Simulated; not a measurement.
Set up this calculation, as the native input.

```
Task                                : band structure
Functional                          : r2SCAN
Potentials or basis                 : built-in PAW
Cutoff                              : 500 eV (not typed: the program's choice for these potentials)
k mesh                              : 11 × 11 × 11
Occupations                         : fermi-dirac, width 0.05 eV
Spin                                : collinear spin, ferromagnetic start
Starting moments                    : [3.0, 0.0] μB
Hubbard terms                       : Cr d U = 6 eV
Path                                : [["G", "X", "W", "K", "G", "L", "U", "W", "L", "K"], ["U", "X"]]
Points for each segment of the path : 14
Hubbard projectors                  : ortho-atomic (the default)
Double counting                     : fll (the default)
```

Crystal: CrB.

```
Cr B
1.0
     0.00000    2.07968    2.07968
     2.07968    0.00000    2.07968
     2.07968    2.07968    0.00000
Cr B
1 1
Direct
  0.50000 0.50000 0.50000
  0.00000 0.00000 0.00000
```

The cell was built by a generator and needn't be a form met in nature.

These files were run (other wordings do the same):

input.yaml

```yaml
crystal:
  lattice:
    - [0.0, 2.07968, 2.07968]
    - [2.07968, 0.0, 2.07968]
    - [2.07968, 2.07968, 0.0]
  atoms:
    - { symbol: Cr, position: [0.5, 0.5, 0.5], spin: 3.0 }
    - { symbol: B, position: [0.0, 0.0, 0.0] }
hamiltonian:
  xc: r2scan
  pseudopotentials: { kind: paw }
  hubbard: { sites: [{ species: Cr, l: d, u_eff: 6.0 }] }
magnetization:
  spin_polarized: true
kpoints:
  mp_grid: { grid: [11, 11, 11] }
  band_path:
    path:
      - [[0.0, 0.0, 0.0], [0.5, 0.0, 0.5], [0.5, 0.25, 0.75], [0.375, 0.375, 0.75], [0.0, 0.0, 0.0], [0.5, 0.5, 0.5], [0.625, 0.25, 0.625], [0.5, 0.25, 0.75], [0.5, 0.5, 0.5], [0.375, 0.375, 0.75]]
      - [[0.625, 0.25, 0.625], [0.5, 0.0, 0.5]]
    npoints: 14
scf:
  occupations: { method: fermi_dirac, width: 0.05 }
  n_extra_bands: 6
output:
  forces: true
  stress: true
  eigenvalues: true
  fatbands: false
```

Potentials or basis: built-in PAW.

Run with:

```bash
$ dft run input.yaml --threads 2 --pin off --max-ram 5632MiB --backend cpu --events-out ev --progress --plain --runs-dir out
```

It gave:

The pressure is 51.2 GPa. The band gap on the k mesh is none (metal or under the smearing width). The net moment is 2.55 μB per cell and the absolute moment is 3.53 μB per cell. The site moments are Cr +2.64; B -0.43 μB.

Caveat: the magnetic or orbital state may not be the lowest; the pressure on the cell as given is tens of GPa; a cell with one magnetic atom can't hold antiferromagnetic order, which such compounds often take; the PAW data sets come from PBE, with cores solved anew for the run's functional, which leaves a small shift of forces and pressure; the U is typed as a test and isn't derived for this compound.

It took 13 s on 2 threads of Arm Neoverse V1, on a shared host, peak memory 0.4 GiB.
